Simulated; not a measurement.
Theory: DFT PBE, scalar-relativistic, plane waves, PAW. All cells share a 420 eV cutoff and Γ-centred k meshes spaced at most about 0.3 Å⁻¹ (about 0.25 or finer for metals, 2π included). No spin polarisation.

Temperature and zero-point effects are left out.

Compare these two cells of MgCd3Te2, each relaxed at this level.

A.

```yaml
crystal:
  lattice:
    - [7.48396, 0.00000, 0.00000]
    - [-3.74198, 6.48130, 0.00000]
    - [0.00000, 0.00000, 4.22702]
  atoms:
    - { symbol: Mg, position: [0.00000, 0.00000, 0.00000] }
    - { symbol: Cd, position: [0.50000, 0.00000, 0.50000] }
    - { symbol: Cd, position: [0.50000, 0.50000, 0.50000] }
    - { symbol: Cd, position: [0.00000, 0.50000, 0.50000] }
    - { symbol: Te, position: [0.33333, 0.66667, 0.00000] }
    - { symbol: Te, position: [0.66667, 0.33333, 0.00000] }
```

B.

```yaml
crystal:
  lattice:
    - [7.38804, 0.00000, 0.00000]
    - [-3.69402, 6.39823, 0.00000]
    - [0.00000, 0.00000, 4.29193]
  atoms:
    - { symbol: Mg, position: [0.00000, 0.00000, 0.00000] }
    - { symbol: Cd, position: [0.00000, 0.50000, 0.00000] }
    - { symbol: Cd, position: [0.50000, 0.00000, 0.00000] }
    - { symbol: Cd, position: [0.50000, 0.50000, 0.00000] }
    - { symbol: Te, position: [0.66667, 0.33333, 0.50000] }
    - { symbol: Te, position: [0.33333, 0.66667, 0.50000] }
```

Question: Which would you expect to be lower, and how large is the difference?

Answer: B is lower, by 30 meV/atom. A has space group P6/mmm (No. 191), 34.2 Å³/atom and no gap on its mesh; B has space group P6/mmm (No. 191), 33.8 Å³/atom and no gap. Counting Te atoms around Cd and Mg (those within 1.25 times the shortest such distance or 1.15 times the sum of covalent radii, 1.27 where that leaves under three; the shortest distance is added where it exceeds 1.18 times the sum of covalent radii), A has Mg 6 from 4.3 Å, Cd 4 and B has Mg 12 from 4.8 Å, Cd 4. Even the lower one lies +0.07 eV/atom against the reference forms of the elements (uncorrected), so neither is stable at this level. In A, Mg is surrounded by 2 Mg at 4.23 Å, 12 Cd at 4.30 Å and 6 Te at 4.32 Å (long against the sum of covalent radii); Cd has 4 Te at 3.02 Å, 4 Cd at 3.74 Å, 2 Cd at 4.23 Å and 4 Mg at 4.30 Å; Te is surrounded by 6 Cd at 3.02 Å, 5 Te at 4.23–4.32 Å and 3 Mg at 4.32 Å. In B, Mg is surrounded by 6 Cd at 3.69 Å and 2 Mg at 4.29 Å; around Cd lie 4 Te at 3.03 Å, 4 Cd at 3.69 Å, 2 Mg at 3.69 Å and 2 Cd at 4.29 Å; around Te lie 6 Cd at 3.03 Å. Both come from invented guesses. The lowest form computed isn't among them: it has space group R-3m (No. 166), 28.3 Å³/atom and lies 137 meV/atom below the best shown.

These runs have no spin–orbit coupling, which can matter for Te. Cells relaxed within their symmetry can be saddle points. Some types were kept out of the candidates beforehand, so the set may lack a known form.
